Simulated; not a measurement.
This log comes from an electronic-structure code, run on In3Sb2N as one 6-atom ordering (I-4m2) on the zincblende lattice. Cell and atoms come from a relaxation with r2SCAN.

The cell given to it:
```
CELL_PARAMETERS angstrom
-2.13682 2.13682 8.96848
2.13682 -2.13682 8.96848
2.13682 2.13682 -8.96848
ATOMIC_POSITIONS crystal
N 0.00000 0.00000 0.00000
In 0.55239 0.05239 0.50000
Sb 0.65203 0.65203 0.00000
In 0.25000 0.75000 0.50000
Sb 0.34797 0.34797 0.00000
In 0.94761 0.44761 0.50000
```

Main lines of the log:
```
scf.n_extra_bands = 5 over 37 filled bands (N_el = 74.0): the run solves 42 bands
Crystal: 6 atoms, lattice volume = 163.800 Å³
Basis set: ecut = 420 eV, 3205 PW (Γ), FFT grids on a1−a2, a2, a1+a3
Bands: 42, of which v1, the nominal top of the filled ones, is band 37 counted from 1 (36 counted from 0)
Symmetry: 8 space group operations
Space group: I-4m2 (ITA 119)
k-points: 59 of 512 (time reversal used)
preconditioner: auto → LDOS  [metal: Δε(μ)=0.010 eV  σ=0.020 eV  ℏωp=21.3 eV  β→1.0]
Free energy (F): -30145.114919 eV
Internal energy: -30145.112217 eV  (E = F + TS)
E sigma→0 (E₀):  -30145.113568 eV
Entropy (-TS):   -0.002702 eV (-0.450 meV/atom)
Fermi energy:    8.146509 eV
--- Per-component energies (eV) ---
  E_band       = -520.157288
  E_kinetic    = 1269.829672
  E_local      = -7533.863593
  E_nonlocal   = 1874.578254
  E_hartree    = 3178.908281
  E_xc         = -980.966922
  E_vxc        = -564.447692
  E_paw        = -21745.943214
  E_vpaw       = -1924.073819
  E_ewald      = -6207.654858
  E_smearing   = -0.002702
--- Forces (eV/Å), atoms counted from 1 ---
  atom   1  N       0.00000      0.00000      0.00000
  atom   2  In      0.00000      0.00000    -0.12128
  atom   3  Sb      0.00000      0.00000      0.05570
  atom   4  In      0.00000      0.00000      0.00000
  atom   5  Sb      0.00000      0.00000    -0.05570
  atom   6  In      0.00000      0.00000      0.12128
--- Stress (GPa, compression-positive) ---
        1.827705       0.000000       0.000000
        0.000000       1.827705       0.000000
        0.000000       0.000000       2.319546
  P = ⅓ Tr σ = 1.9917 GPa (19.917 kbar)
--- Band table (eV; the first three rows and the last of 59) ---
  k-point 0: bands = […, 5.1408, 6.8378, 6.9281, 6.9281, 7.7612, 8.2644, 8.2644, 9.6486, 10.4540, 10.7961, …]
  k-point 1: bands = […, 5.1683, 6.1937, 6.4547, 6.6514, 7.4665, 7.7685, 8.5400, 10.2037, 11.0411, 11.5051, …]
  k-point 2: bands = […, 4.7781, 5.2986, 6.2965, 6.3441, 6.7620, 7.1723, 9.4231, 10.0863, 10.4053, 10.6235, …]
  k-point 58: bands = […, 5.1010, 6.3288, 7.1702, 7.1702, 8.0128, 8.0128, 9.1582, 9.3040, 10.3499, 10.5481, …]
```

Task: Which of these blocks stood in the input: relax, gw, phonons, dielectric, magnetization (spin_orbit)?

Result: None of them. A single point prints forces and stress when the output block asks for them.

Task: Which k mesh was typed?

Result: 8×8×8, Γ-centred.

Task: How were the bands filled?

Result: With smearing of width σ = 0.02 eV (Fermi-Dirac in this run).

Task: Which functional?

Result: PBE. The compression on the r2SCAN cell fits PBE, which tends to larger cells. Close relatives of this functional can't be ruled out from these lines alone.

PBE gives no gap: the lowest nominally empty band dips 0.27 eV below the top of the last filled one (its bottom at M–S (0.90 of the way from M), the top at Γ), so the cell is a metal or semimetal at this level.

Command: `dft run input.yaml --threads 4 --pin off --max-ram 6451MiB --backend cpu --events-out ev --progress --plain --runs-dir out`. Wall time 18 s on 4 threads of Arm Neoverse V2, with other jobs on the host, load about 0.5 per core; peak host memory 0.83 GiB.

Spin-unpolarised throughout. Whether this structure exists isn't addressed.

No spin-orbit coupling is included; it can move band edges with weight on the heavy atoms by tenths of an eV.

Where bands overlap, v1 and c1 are numbered by the electron count and aren't everywhere filled or empty.
